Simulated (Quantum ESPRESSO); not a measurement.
Input of a Quantum ESPRESSO 7.5 run:

Contents of pw.in:

```
&CONTROL
  calculation = 'scf'
  prefix = 'pwscf'
  outdir = './tmp'
  pseudo_dir = './pseudo'
  tprnfor = .true.
  tstress = .true.
  disk_io = 'low'
/
&SYSTEM
  ibrav = 0
  nat = 3
  ntyp = 2
  ecutwfc = 132
  nbnd = 49
  input_dft = 'vdw-df'
  occupations = 'smearing'
  smearing = 'fd'
  degauss = 0.00734986
/
&ELECTRONS
  conv_thr = 6d-10
  electron_maxstep = 120
  mixing_beta = 0.5
/
ATOMIC_SPECIES
Hf   178.4900 Hf.upf
Sb   121.7600 Sb.upf
CELL_PARAMETERS angstrom
   4.6447011200    0.0000000000    0.0000000000
   0.0000000000    4.6447011200    0.0000000000
   0.0000000000    0.0000000000    3.0627375600
ATOMIC_POSITIONS angstrom
Hf     2.3223505600    0.0000000000    1.5313687800
Hf     0.0000000000    2.3223505600    1.5313687800
Sb     0.0000000000    0.0000000000    0.0000000000
K_POINTS automatic
5 5 8 0 0 0
```

File pp_density.in:

```
&INPUTPP
  prefix = 'pwscf'
  outdir = './tmp'
  filplot = 'density.dat'
  plot_num = 0
/
&PLOT
  nfile = 1
  filepp(1) = 'density.dat'
  iflag = 3
  output_format = 6
  fileout = 'density.cube'
/
```

pp_potential.in

```
&INPUTPP
  prefix = 'pwscf'
  outdir = './tmp'
  filplot = 'potential.dat'
  plot_num = 11
/
&PLOT
  nfile = 1
  filepp(1) = 'potential.dat'
  iflag = 3
  output_format = 6
  fileout = 'potential.cube'
/
```

pp_elf.in

```
&INPUTPP
  prefix = 'pwscf'
  outdir = './tmp'
  filplot = 'elf.dat'
  plot_num = 8
/
&PLOT
  nfile = 1
  filepp(1) = 'elf.dat'
  iflag = 3
  output_format = 6
  fileout = 'elf.cube'
/
```

Contents of pp_potential_ks.in:

```
&INPUTPP
  prefix = 'pwscf'
  outdir = './tmp'
  filplot = 'potential_ks.dat'
  plot_num = 1
/
&PLOT
  nfile = 1
  filepp(1) = 'potential_ks.dat'
  iflag = 3
  output_format = 6
  fileout = 'potential_ks.cube'
/
```

Potentials or basis: PseudoDojo 0.4 SR PBE stringent.

Command:

```bash
$ OMP_NUM_THREADS=1 pw.x -in pw.in > pw.out
$ OMP_NUM_THREADS=1 pp.x -in pp_density.in > pp_density.out
$ OMP_NUM_THREADS=1 pp.x -in pp_potential.in > pp_potential.out
$ OMP_NUM_THREADS=1 pp.x -in pp_elf.in > pp_elf.out
$ OMP_NUM_THREADS=1 pp.x -in pp_potential_ks.in > pp_potential_ks.out
```

Question: What does it give for the pressure?

Answer: 22.4 GPa.

Question: Estimate the band gap on the k mesh.

Answer: None (metal or under the smearing width).

Stress tensor (GPa, compression positive):
```
16.39  0.00  0.00
 0.00 16.39  0.00
 0.00  0.00 34.44
```

Caveat: the potentials were made for another functional, which shifts forces and pressure; so large a pressure means that the cell lies far from this level's equilibrium, or that cutoff or potentials fall short. Spin-orbit coupling is left out, which matters for the levels of Hf, Sb.

The Quantum ESPRESSO run behind this (3 atoms in its input) took 7.6 min on one thread of Intel Xeon 6975P-C (Granite Rapids). The host was shared with other jobs.
